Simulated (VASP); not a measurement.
# Hf8C4N3 (P1) in VASP: relaxation of cell and atoms with PBE

Aim: the relaxation of cell and atoms of Hf8C4N3 with PBE.

All numbers are computed with VASP 6.6.1; they aren't measurements. Logs are shortened: lines on timing, memory, paths and dates and some standing lists are left out, and cuts for length are marked.

## Step 1: The cell of the first run

The typed cell holds 15 atoms: a = 6.509 Å, b = 6.509 Å, c = 6.511 Å, α = 60.01°, β = 60.01°, γ = 60.00°.

## Step 2: Relaxation of cell and atoms, PBE

The input, INCAR:

```
PREC     = Accurate       # precision mode
ENCUT    = 600            # plane-wave cutoff, eV
EDIFF    = 1E-7           # SCF threshold, eV
ISMEAR   = 0              # smearing method
SIGMA    = 0.1            # smearing width, eV
LREAL    = Auto         
LASPH    = True           # aspherical terms in the spheres
NELM     = 100            # most SCF steps
ALGO     = Normal         # electronic algorithm
ISIF     = 3              # what is computed and relaxed
LWAVE    = False          # write WAVECAR
LCHARG   = False          # write CHGCAR
GGA      = PE             # functional
IBRION   = 2              # ionic algorithm
NSW      = 70             # ionic steps
EDIFFG   = -0.04          # ionic threshold
ISYM     = 0
```

The input, KPOINTS:

```
Automatic mesh
0
Gamma
  3 3 3
```

The input, POSCAR:

```
Hf8C4N3
1.0
   -6.5091285393      0.0000000000      0.0000000000
   -3.2545642697      5.6370706715      0.0000000000
   -3.2545642697      1.8790235572     -5.3170062699
Hf C N
8 4 3
Direct
    0.2453348416      0.7478541269      0.7525248860
    0.2539164095      0.2472251216      0.7500809542
    0.7496498730      0.7457587516      0.7556333724
    0.7462038874      0.2514821696      0.7536532767
    0.7525704074      0.2537466719      0.2476353724
    0.7496652462      0.7483751862      0.2463631408
    0.2536031207      0.2516535520      0.2424392157
    0.2561292270      0.7514413522      0.2437574020
    0.4968341890      0.0002488469      0.0008127209
    0.4959837929      0.5012004793      0.0013429588
    0.0010569495      0.0021026131      0.9921955177
    0.0031661523      0.4925096528      0.9990176377
    0.0020492234      0.4958024789      0.5016392502
    0.4973303983      0.4992964157      0.5040427089
    0.5016745738      0.0029417469      0.4903534182
```

Potentials or basis: VASP PAW PBE potentials, release 64 (Hf_pv, C, N).

Started as:

```sh
$ cat potpaw_PBE.64/Hf_pv/POTCAR potpaw_PBE.64/C/POTCAR potpaw_PBE.64/N/POTCAR > POTCAR
$ mpirun -np 1 vasp_std > vasp.out
```

OUTCAR:

```text
PREC = Accurate
   ENCUT = 600
   EDIFF = 1E-7
   ISMEAR = 0
   LREAL = Auto
   LASPH = True
   NELM = 100
   ISIF = 3
   GGA = PE
   IBRION = 2
   NSW = 70
   EDIFFG = -0.04
   ISYM = 0

 ion  position               nearest neighbor table
   1  0.245  0.748  0.753-  11 2.27  14 2.29  12 2.29  10 2.30  15 2.35   7 3.21   6 3.22   3 3.22
                             2 3.24   4 3.25   8 3.25   4 3.26   8 3.27   2 3.27   3 3.29   6 3.29
   2  0.254  0.247  0.750-   9 2.27  12 2.28  14 2.28  11 2.29  13 2.30  15 2.32   7 3.22   8 3.22
                             4 3.23   1 3.24   3 3.25   5 3.25   5 3.26   3 3.26   1 3.27   4 3.28
   3  0.750  0.746  0.756-  12 2.29  10 2.29   9 2.30  13 2.32  15 2.36   8 3.20   5 3.20   6 3.20
                             1 3.22   4 3.24   2 3.25   2 3.26   4 3.27   1 3.29   6 3.31   5 3.31
   4  0.746  0.251  0.754-  11 2.27  10 2.29  14 2.29  13 2.30   9 2.30   7 3.19   2 3.23   3 3.24
                             6 3.24   5 3.24   1 3.25   1 3.26   5 3.27   6 3.27   3 3.27   2 3.28
   5  0.753  0.254  0.248-  12 2.25  15 2.31  14 2.31  10 2.32  11 2.33   3 3.20   6 3.21   8 3.24
                             7 3.24   4 3.24   2 3.25   2 3.26   4 3.27   7 3.27   8 3.27   6 3.30
   6  0.750  0.748  0.246-   9 2.29  15 2.30  14 2.31  12 2.32  11 2.33  13 2.34   3 3.20   5 3.21
                             8 3.21   1 3.22   4 3.24   7 3.25   7 3.26   4 3.27   1 3.29   8 3.30
   7  0.254  0.252  0.242-  10 2.26   9 2.27  12 2.27  15 2.28  13 2.32   4 3.19   1 3.21   2 3.22
                             5 3.24   8 3.24   6 3.25   6 3.26   8 3.27   5 3.27   2 3.29   1 3.30
   8  0.256  0.751  0.244-   9 2.25  10 2.27  14 2.31  11 2.33  13 2.35   3 3.20   6 3.21   2 3.22
                             5 3.24   7 3.24   1 3.25   7 3.27   1 3.27   5 3.27   2 3.29   6 3.30
   9  0.497  0.000  0.001-   8 2.25   7 2.27   2 2.27   6 2.29   3 2.30   4 2.30
  10  0.496  0.501  0.001-   7 2.26   8 2.27   4 2.29   3 2.29   1 2.30   5 2.32
  11  0.001  0.002  0.992-   4 2.27   1 2.27   2 2.29   6 2.33   8 2.33   5 2.33
  12  0.003  0.493  0.999-   5 2.25   7 2.27   2 2.28   3 2.29   1 2.29   6 2.32
  13  0.002  0.496  0.502-   4 2.30   2 2.30   7 2.32   3 2.32   6 2.34   8 2.35
  14  0.497  0.499  0.504-   2 2.28   1 2.29   4 2.29   6 2.31   8 2.31   5 2.31
  15  0.502  0.003  0.490-   7 2.28   6 2.30   5 2.31   2 2.32   1 2.35   3 2.36

IMPORTANT INFORMATION: All symmetrisations will be switched off!
NOSYMM: (Re-)initialisation of all symmetry stuff for point group C_1.

----------------------------------------------------------------------------------------

                                     Primitive cell

  volume of cell :     195.0938

  direct lattice vectors                    reciprocal lattice vectors
    -6.509128539  0.000000000  0.000000000    -0.153630397 -0.088698551  0.062691920
    -3.254564270  5.637070672  0.000000000     0.000000000  0.177397102  0.062691920
    -3.254564270  1.879023557 -5.317006270     0.000000000  0.000000000 -0.188075761

  length of vectors
     6.509128539  6.509128539  6.511027092     0.188148900  0.188148900  0.188075761

  position of ions in fractional coordinates (direct lattice)
     0.245334842  0.747854127  0.752524886
     0.253916410  0.247225122  0.750080954
     0.749649873  0.745758752  0.755633372
     0.746203887  0.251482170  0.753653277
     0.752570407  0.253746672  0.247635372
     0.749665246  0.748375186  0.246363141
     0.253603121  0.251653552  0.242439216
     0.256129227  0.751441352  0.243757402
     0.496834189  0.000248847  0.000812721
     0.495983793  0.501200479  0.001342959
     0.001056949  0.002102613  0.992195518
     0.003166152  0.492509653  0.999017638
     0.002049223  0.495802479  0.501639250
     0.497330398  0.499296416  0.504042709
     0.501674574  0.002941747  0.490353418

  ion indices of the primitive-cell ions
   primitive index   ion index
                 1           1
                 2           2
                 3           3
                 4           4
                 5           5
                 6           6
                 7           7
                 8           8
                 9           9
                10          10
                11          11
                12          12
                13          13
                14          14
                15          15

----------------------------------------------------------------------------------------

 KPOINTS: Automatic mesh

Automatic generation of k-mesh.
 Grid dimensions read from file:
 generate k-points for:    3    3    3

 Generating k-lattice:

  Cartesian coordinates                     Fractional coordinates (reciprocal lattice)
    -0.051210132 -0.029566184  0.020897307     0.333333333  0.000000000  0.000000000
     0.000000000  0.059132367  0.020897307     0.000000000  0.333333333  0.000000000
     0.000000000  0.000000000 -0.062691920     0.000000000  0.000000000  0.333333333

  Length of vectors
     0.062716300  0.062716300  0.062691920

  Shift w.r.t. Gamma in fractional coordinates (k-lattice)
     0.000000000  0.000000000  0.000000000

 Subroutine IBZKPT returns following result:
 ===========================================

 Found     14 irreducible k-points:

 Following reciprocal coordinates:
            Coordinates               Weight
  0.000000  0.000000  0.000000      1.000000
  0.333333 -0.000000 -0.000000      2.000000
  0.000000  0.333333  0.000000      2.000000
 -0.333333 -0.333333 -0.333333      2.000000
  0.333333  0.333333  0.000000      2.000000
  0.000000  0.333333  0.333333      2.000000
 -0.333333  0.000000 -0.333333      2.000000
 -0.333333  0.333333  0.000000      2.000000
 -0.333333  0.333333  0.333333      2.000000
 -0.333333  0.333333 -0.333333      2.000000
  0.000000  0.000000  0.333333      2.000000
 -0.333333  0.000000  0.333333      2.000000
  0.000000 -0.333333  0.333333      2.000000
  0.333333  0.333333 -0.333333      2.000000
   k-points           NKPTS =     14   k-points in BZ     NKDIM =     14   number of bands    NBANDS=     66
   number of dos      NEDOS =    301   number of ions     NIONS =     15
   total plane-waves  NPLWV = 157464
   dimension x,y,z NGX =    54 NGY =   54 NGZ =   54
   dimension x,y,z NGXF=   108 NGYF=  108 NGZF=  108
   ions per type =               8   4   3
   NGX,Y,Z   is equivalent  to a cutoff of  13.79, 13.79, 13.79 a.u.
   NGXF,Y,Z  is equivalent  to a cutoff of  27.58, 27.58, 27.58 a.u.
 SYSTEM =  unknown system
   PREC   = accura    normal or accurate (medium, high low for compatibility)
   ISTART =      0    job   : 0-new  1-cont  2-samecut
   ICHARG =      2    charge: 1-file 2-atom 10-const
   ISPIN  =      1    spin polarized calculation?
   LNONCOLLINEAR =      F non collinear calculations
   LSORBIT =      F    spin-orbit coupling
   LASPH  =      T    aspherical Exc in radial PAW
   ENCUT  =  600.0 eV  44.10 Ry    6.64 a.u.  13.00 13.00 13.00*2*pi/ulx,y,z
   NELM   =    100;   NELMIN=  2; NELMDL= -5     # of ELM steps
   EDIFF  = 0.1E-06   stopping-criterion for ELM
   LREAL  =      T    real-space projection
   EDIFFG = -.4E-01   stopping-criterion for IOM
   NSW    =     70    number of steps for IOM
   IBRION =      2    ionic relax: 0-MD 1-quasi-New 2-CG
   NFREE  =      1    steps in history (QN), initial steepest desc. (CG)
   ISIF   =      3    stress and relaxation
   ISYM   =      0    0-nonsym 1-usesym 2-fastsym
   POTIM  = 0.5000    time-step for ionic-motion
   TEBEG  =    0.0;   TEEND  =   0.0 temperature during run
   PSTRESS=    0.0 pullay stress
   NELECT =     111.0000    total number of electrons
   NUPDOWN=      -1.0000    fix difference up-down
   EMIN   =  10.00;   EMAX   =-10.00  energy-range for DOS
   EFERMI =   0.00;   METHOD = LEGACY
   ISMEAR =     0;   SIGMA  =   0.10  broadening in eV -4-tet -1-fermi 0-gaus
   EFERMI_NEDOS =   21; number of points for ismear=-14 and -15
   IALGO  =     38    algorithm
   IMIX   =      4    mixing-type and parameters
     AMIX     =   0.40;   BMIX     =  1.00
     AMIX_MAG =   1.60;   BMIX_MAG =  1.00
  volume/ion in A,a.u.               =      13.01        87.77
  Fermi-wavevector in a.u.,A,eV,Ry     =   1.356546  2.563501 25.037688  1.840218
  Thomas-Fermi vector in A             =   2.483540
   LORBIT       =      0    0 simple, 1 ext, 2 COOP (PROOUT), +10 PAW based schemes
   GGA     = PE    functional components
   LHFCALC =     F    Hartree Fock is set to
   AEXX    =    0.0000 exact exchange contribution
   IVDW    =     0    specifies the selected vdW correction
   LEPSILON=     F    determine dielectric tensor
   LRPA    =     F    only Hartree local field effects (RPA)
 conjugate gradient relaxation of ions
 non-spin polarized calculation
 Gauss-broadening in eV      SIGMA  =   0.10
  energy-cutoff  :      600.00
  volume of cell :      195.09
 maximum number of plane-waves:      6527
 NGX is ok and might be reduce to    54
   NGX = 25   NGY = 25   NGZ = 25

--------------------------------------- Ionic step        1  -------------------------------------------

 number of electron     111.0000003 magnetization

 Free energy of the ion-electron system (eV)
  ---------------------------------------------------
  ext. energy  EPLUGINS =         0.00000000
  ---------------------------------------------------
  free energy    TOTEN  =      -160.44716953 eV

  energy without entropy =     -160.42356521  energy(sigma->0) =     -160.43536737

------------------------ aborting loop because EDIFF is reached ----------------------------------------

  FORCE on cell =-STRESS in cart. coord.  units (eV):
  Direction    XX          YY          ZZ          XY          YZ          ZX
  --------------------------------------------------------------------------------------
  -------------------------------------------------------------------------------------
  Total       -1.5319703     -1.3738530     -3.3632422     -0.1958158      0.0828166     -0.4273747
  in kB      -12.5810657    -11.2825519    -27.6200987     -1.6081068      0.6801182     -3.5097473
  external PRESSURE =     -17.1612388 kB  Pullay stress =       0.0000000 kB
[... 328 lines left out ...]
  energy  without entropy=     -160.6622139089  energy(sigma->0) =     -160.67539777

--------------------------------------- Ionic step        8  -------------------------------------------

 number of electron     111.0000007 magnetization

 Free energy of the ion-electron system (eV)
  ---------------------------------------------------
  ext. energy  EPLUGINS =         0.00000000
  ---------------------------------------------------
  free energy    TOTEN  =      -160.68948368 eV

  energy without entropy =     -160.66319882  energy(sigma->0) =     -160.67634125

 E-fermi :   6.6880     XC(G=0): -12.2531

 val. band max:        6.2232928136   @ k =   0.0000   0.3333   0.3333
 cond. band min:       6.6974515840   @ k =   0.3333   0.3333   0.0000
 fundamental gap:      0.4741587704
 Fermi energy:         6.6880086345

 k-point     1 :       0.0000    0.0000    0.0000
  band No.  band energies     occupation
      1     -24.4985      2.00000
      2     -24.4865      2.00000
      3     -24.4864      2.00000
      4     -24.3669      2.00000
      5     -24.3551      2.00000
      6     -24.3550      2.00000
[... 997 lines left out ...]
  FREE ENERGIE OF THE ION-ELECTRON SYSTEM (eV)
  ---------------------------------------------------
  free  energy   TOTEN  =      -160.6894836810 eV

  energy  without entropy=     -160.6631988226  energy(sigma->0) =     -160.67634125

 reached required accuracy - stopping structural energy minimisation
```

Wall time 37 min (1 thread of Intel Xeon 6975P-C (Granite Rapids), shared host); peak memory 0.49 GiB.

What came out:

```
Free energy                           : -160.6895 eV
Relaxed volume                        : 12.95 Å³/atom
Relaxed cell                          : a = 6.510 Å, b = 6.510 Å, c = 6.491 Å, α = 59.92°, β = 59.91°, γ = 60.00°
Space group after relaxing (to 0.1 Å) : R-3m (No. 166)
Energy gained by relaxing             : 16.2 meV/atom
Ionic steps                           : 8
Pressure after relaxing               : -0.1 GPa
Largest force after relaxing          : 0.026 eV/Å
Band gap on the k mesh                : zero (an odd number of electrons rules out a gap without spin polarisation)
```

Forces in eV/Å, atoms in the order of the input:
```
Hf  -0.008 -0.001 -0.009
Hf  -0.002  0.009 -0.015
Hf   0.010 -0.009 -0.008
Hf  -0.006  0.010 -0.006
Hf   0.017  0.009 -0.006
Hf   0.000 -0.004  0.018
Hf  -0.016  0.003  0.008
Hf  -0.004 -0.016  0.015
C    0.008  0.011 -0.008
C    0.005 -0.005  0.002
C   -0.001  0.002  0.013
C   -0.003 -0.011 -0.003
N    0.000 -0.008 -0.002
N   -0.005 -0.008 -0.017
N    0.004  0.018  0.019
```

Stress tensor (GPa, compression positive):
```
-0.08  0.00  0.02
 0.00 -0.06 -0.03
 0.02 -0.03 -0.16
```

Step by step:
| step | energy change (eV) | largest force (eV/Å) | pressure (GPa) | volume (Å³) |
| --- | --- | --- | --- | --- |
| 1 | 0.0000 | 1.4561 | -1.72 | 195.09 |
| 2 | -0.1672 | 0.6411 | 4.21 | 191.18 |
| 3 | -0.2047 | 0.3570 | 2.27 | 192.33 |
| 4 | -0.2158 | 0.2902 | -2.56 | 196.47 |
| 5 | -0.2318 | 0.2576 | -0.52 | 194.65 |
| 6 | -0.2408 | 0.0947 | -0.08 | 194.29 |
| 7 | -0.2414 | 0.0943 | 0.07 | 194.17 |
| 8 | -0.2423 | 0.0265 | -0.10 | 194.26 |

Final structure:
```yaml
crystal:
  lattice:
    - [-6.51017, -0.00001, 0.00029]
    - [-3.25507, 5.63760, 0.00077]
    - [-3.25481, 1.87860, -5.29253]
  atoms:
    - { symbol: Hf, position: [0.25548, 0.74388, 0.75463] }
    - { symbol: Hf, position: [0.24863, 0.24748, 0.75411] }
    - { symbol: Hf, position: [0.74488, 0.74396, 0.75461] }
    - { symbol: Hf, position: [0.74480, 0.25458, 0.75458] }
    - { symbol: Hf, position: [0.74536, 0.25498, 0.24277] }
    - { symbol: Hf, position: [0.75207, 0.75133, 0.24345] }
    - { symbol: Hf, position: [0.25574, 0.25496, 0.24295] }
    - { symbol: Hf, position: [0.25573, 0.74437, 0.24304] }
    - { symbol: C, position: [0.50051, 0.99939, 0.99864] }
    - { symbol: C, position: [0.50033, 0.49949, 0.99881] }
    - { symbol: C, position: [0.00029, 0.99938, 0.99891] }
    - { symbol: C, position: [0.00031, 0.49956, 0.99870] }
    - { symbol: N, position: [0.00032, 0.49952, 0.49874] }
    - { symbol: N, position: [0.50029, 0.49963, 0.49853] }
    - { symbol: N, position: [0.50042, 0.99913, 0.49902] }
```

Caveat: the k points lie up to 0.40 Å⁻¹ apart in the final cell, too coarse for converged energies and pressures of a metal; spin-orbit coupling is left out, which moves the levels of the heavy elements.
